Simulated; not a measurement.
The system is TaTe.

```
Ta Te
1.0
     3.61695    0.00000    0.00000
     0.00000    3.61695    0.00000
     0.00000    0.00000    3.61695
Ta Te
1 1
Direct
  0.00000 0.00000 0.00000
  0.50000 0.50000 0.50000
```

The cell was built by a generator and needn't be a form met in nature.

| Quantity | Value |
| --- | --- |
| Program | unnamed code |
| Task | relaxation of cell and atoms |
| Functional | PBE |
| Dispersion | D4 |
| Potentials or basis | built-in PAW |
| Cutoff | 420 eV (not typed: the program's choice for these potentials) |
| k mesh | 7 × 7 × 7 |
| Occupations | fermi-dirac, width 0.05 eV |
| Spin | no spin polarisation |

At the start: volume 23.66 Å³/atom.

Q: Where does the relaxation end?

A: It ends after 6 steps and the volume is 19.45 Å³/atom (-17.8 %); space group Pm-3m (No. 221, to 0.05 Å).

Step by step:
| step | energy change (eV) | largest force (eV/Å) | volume (Å³) |
| --- | --- | --- | --- |
| 1 | 0.0000 | 0.0000 | 47.32 |
| 2 | -0.5710 | 0.0000 | 40.79 |
| 3 | -0.6029 | 0.0000 | 38.05 |
| 4 | -0.6121 | 0.0000 | 38.92 |
| 5 | -0.6121 | 0.0000 | 38.91 |
| 6 | -0.6107 | 0.0000 | 38.91 |

Final structure:
```cif
data_structure
_symmetry_space_group_name_H-M 'P 1'
_symmetry_Int_Tables_number 1
_cell_length_a 3.3885
_cell_length_b 3.3885
_cell_length_c 3.3885
_cell_angle_alpha 90.000
_cell_angle_beta 90.000
_cell_angle_gamma 90.000
_cell_volume 38.91
loop_
_atom_site_label
_atom_site_type_symbol
_atom_site_fract_x
_atom_site_fract_y
_atom_site_fract_z
_atom_site_occupancy
Ta1 Ta 0.00000 0.00000 0.00000 1
Te1 Te 0.50000 0.50000 0.50000 1
```

Caveat: the volume moved by over 15 %; the plane-wave basis is chosen anew once the cell has moved, so the energies of steps on either side of that aren't comparable; pairwise dispersion overbinds metals, which lowers pressure and volume.

Time and hardware: the PBE+D4 cell relaxation behind this (2 atoms in its input) took 6.8 s on 2 threads of Intel Xeon at 2.7 GHz, with a peak memory of 0.36 GiB. Command: `dft run input.yaml --threads 2 --pin off --max-ram 5632MiB --backend cpu --events-out ev --progress --plain --runs-dir out`. The host was shared, and the program was a development build.
